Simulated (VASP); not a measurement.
# Na2S in VASP 6.6.1, single-point calculation

INCAR

```
LASPH = .TRUE.
SIGMA = 0.02
GGA = PE
EDIFF = 1E-7
ENCUT = 520
NSW = 0
NELM = 55
ISMEAR = -1
IBRION = -1
ISPIN = 2
ISIF = 2
NBANDS = 17
PREC = Accurate
MAGMOM = 1 1 1
LCHARG = .FALSE.
LREAL = .FALSE.
LWAVE = .FALSE.
```

KPOINTS

```
KPOINTS created by Atomic Simulation Environment
0
Gamma
8 8 8
0 0 0
```

POSCAR

```
S  Na
 1.0000000000000000
     0.0000000000000000    3.3368182621000000    3.3368182621000000
     3.3368182621000000    0.0000000000000000    3.3368182621000000
     3.3368182621000000    3.3368182621000000    0.0000000000000000
 S   Na
   1   2
Cartesian
  0.0000000000000000  0.0000000000000000  0.0000000000000000
  1.6684091310500004  1.6684091310500004  1.6684091310500004
  5.0052273931500011  5.0052273931500011  5.0052273931500011
```

The recommended PBE PAW datasets give the neutral cell 20 valence electrons.

Command

```
mpirun -np 1 vasp_std
```

Task: Predict the outcome of this run.

Result: It converged. Results: pressure -1.2 GPa; magnetic moment of the cell 0.00 μB.

OSZICAR

```
N       E                     dE             d eps       ncg     rms          rms(c)
DAV:   1     0.147880243414E+03    0.14788E+03   -0.99177E+03  1972   0.116E+03
DAV:   2     0.148997430498E+01   -0.14639E+03   -0.14184E+03  2136   0.318E+02
DAV:   3    -0.964707770157E+01   -0.11137E+02   -0.11068E+02  2384   0.876E+01
DAV:   4    -0.985456712602E+01   -0.20749E+00   -0.20720E+00  2460   0.128E+01
DAV:   5    -0.985870019392E+01   -0.41331E-02   -0.41325E-02  2528   0.181E+00    0.114E+01
DAV:   6    -0.985691701261E+01    0.17832E-02   -0.22173E+00  2478   0.128E+01    0.507E+00
DAV:   7    -0.994536376824E+01   -0.88447E-01   -0.33843E-01  2109   0.592E+00    0.257E+00
DAV:   8    -0.995229163876E+01   -0.69279E-02   -0.48208E-02  2214   0.190E+00    0.124E+00
DAV:   9    -0.995773481541E+01   -0.54432E-02   -0.11934E-02  2066   0.789E-01    0.488E-01
DAV:  10    -0.996152167653E+01   -0.37869E-02   -0.21068E-03  2101   0.426E-01    0.290E-01
DAV:  11    -0.996252688436E+01   -0.10052E-02   -0.98279E-04  2068   0.258E-01    0.128E-01
DAV:  12    -0.996327663506E+01   -0.74975E-03   -0.98022E-04  2019   0.208E-01    0.457E-02
DAV:  13    -0.996330243584E+01   -0.25801E-04   -0.30783E-05  2440   0.502E-02    0.126E-02
DAV:  14    -0.996331670428E+01   -0.14268E-04   -0.14581E-05  2050   0.294E-02    0.114E-02
DAV:  15    -0.996332271530E+01   -0.60110E-05   -0.85149E-06  2061   0.205E-02    0.471E-03
DAV:  16    -0.996332310536E+01   -0.39006E-06   -0.84378E-07  2458   0.878E-03    0.199E-03
DAV:  17    -0.996332312124E+01   -0.15883E-07   -0.94552E-08  2097   0.304E-03
   1 F= -.99633231E+01 E0= -.99633231E+01  d E =-.254141E-11  mag=    -0.0000
```

On sound settings PBE gives a gap of 2.29 eV on its mesh and a pressure of -1.2 GPa for the intended cell.

Timing: the VASP run behind this (3 atoms in its input) needed 65 s on one MPI rank of Intel Xeon Platinum 8488C. The host was shared, so the time is rough.
